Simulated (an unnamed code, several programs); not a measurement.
Wurtzite CaO (it has left that coordination), relaxed with r2SCAN in the unnamed code (plane waves, PAW): space group P6_3/mmc (No. 194), hexagonal; conventional cell a = 3.981 Å, c = 4.770 Å, 16.37 Å³ an atom. Ca has 5 O at 2.30–2.39 Å; O has 5 Ca at 2.30–2.39 Å. The cell was then scaled with its shape and fractional coordinates held, which makes it stiffer than a relaxed compression. All values are calculated for a non-magnetic cell, which may be hypothetical.

| V (Å³/atom) | E (meV/atom) |
| --- | --- |
| 15.385 | 19.30 |
| 16.367 | 0.00 |
| 16.858 | 4.12 |
| 17.349 | 15.67 |

Question: Pass a cubic E = c₀ + c₁u + c₂u² + c₃u³, with u = V − 16.490 Å³, through these points.

Answer: c₀ = 0.26, c₁ = +4.310, c₂ = 17.450, c₃ = -1.8480 (meV and Å³).

Question: Where is the minimum, and what bulk modulus follows?

Answer: dE/du = 0 at u = -0.121, so V₀ = 16.37 Å³. B = V₀ d²E/dV² = 16.37 × (2c₂ + 6c₃u) = 16.37 × 36.244 = 593 meV/Å³, and 1 meV/Å³ is 0.16022 GPa: 95 GPa. A third-order Birch-Murnaghan fit to all five points gives 16.37 Å³ and 94 GPa.

Question: Predict the energy and the pressure at the withheld volume, 15.876 Å³.

Answer: With u = -0.614: E ≈ 4.62 meV and P = −dE/dV ≈ +3.08 GPa. The run gives 4.57 meV and, from its stress, +3.06 GPa.

Cost: 5 of the runs behind this (r2SCAN single point; inputs of 4 atoms) needed 2.4 to 3 s of wall time each (median 2.8 s), on 2 threads of Arm Neoverse V1. Launch command: `dft run input.yaml --threads 2 --pin off --max-ram 2764MiB --backend cpu --events-out ev --progress --plain --runs-dir out`. The hosts were shared, so the times are rough. The unnamed code was a development build.
